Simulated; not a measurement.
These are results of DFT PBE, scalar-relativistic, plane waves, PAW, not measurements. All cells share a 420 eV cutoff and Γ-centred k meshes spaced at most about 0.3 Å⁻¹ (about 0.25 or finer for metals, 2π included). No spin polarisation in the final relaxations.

All energies are static (0 K, no zero-point motion).

Two relaxed structures of TaGe4:

A.

Space group Pm-3m (No. 221). a = 4.789 Å, b = 4.789 Å, c = 4.789 Å, α = 90.00°, β = 90.00°, γ = 90.00°
```tsv
atom	site	symmetry	x	y	z
Ta	1b	m-3m	0.5000	0.5000	0.5000
Ge	3d	4/mm.m	0.5000	0.0000	0.0000
Ge	1a	m-3m	0.0000	0.0000	0.0000
```

B.

Space group P-3m1 (No. 164). a = 2.973 Å, b = 2.973 Å, c = 12.724 Å, α = 90.00°, β = 90.00°, γ = 120.00°
```
atom  site  symmetry       x       y       z
  Ta    1b      -3m.  0.0000  0.0000  0.5000
  Ge    2c       3m.  0.0000  0.0000  0.7095
  Ge    2d       3m.  0.3333  0.6667  0.8913
```

**Question.** Which would you expect to be lower, and how large is the difference?

**Answer.** B is lower, by 0.83 eV/atom. A has space group Pm-3m (No. 221), 22.0 Å³/atom and no gap on its mesh; B has space group P-3m1 (No. 164), 19.5 Å³/atom and no gap. Counting Ge atoms around Ta (those within 1.25 times the shortest such distance or 1.15 times the sum of covalent radii; a plus sign parts nearer from farther groups), A has Ta 12+8 and B has Ta 2. A holds Ge–Ge bonds in all directions (shortest 2.39 Å); in B the shortest Ge–Ge distance is 2.88 Å, near bonding range too. Even the lower one lies +0.47 eV/atom against the reference forms of the elements (uncorrected), so neither is stable at this level. Both come from invented guesses. A third cell relaxed alike, in Immm, lies 228 meV/atom below the lower of the two.

Spin–orbit coupling, which can matter for Ta, is left out. A magnetic state wasn't ruled out in cells without spin, among them Pm-3m. Cells relaxed within their symmetry can be saddle points.

Timing: 3 of the runs behind this (PBE cell relaxation; inputs of 5 atoms) took 46 s to 4.5 min of wall time each, on one thread of Arm Neoverse V2. Launch command: `dft run input.yaml --threads 1 --pin off --max-ram 2560MiB --backend cpu --events-out ev --progress --plain --runs-dir out`. The hosts were shared, so the times are rough. The program was a development build.
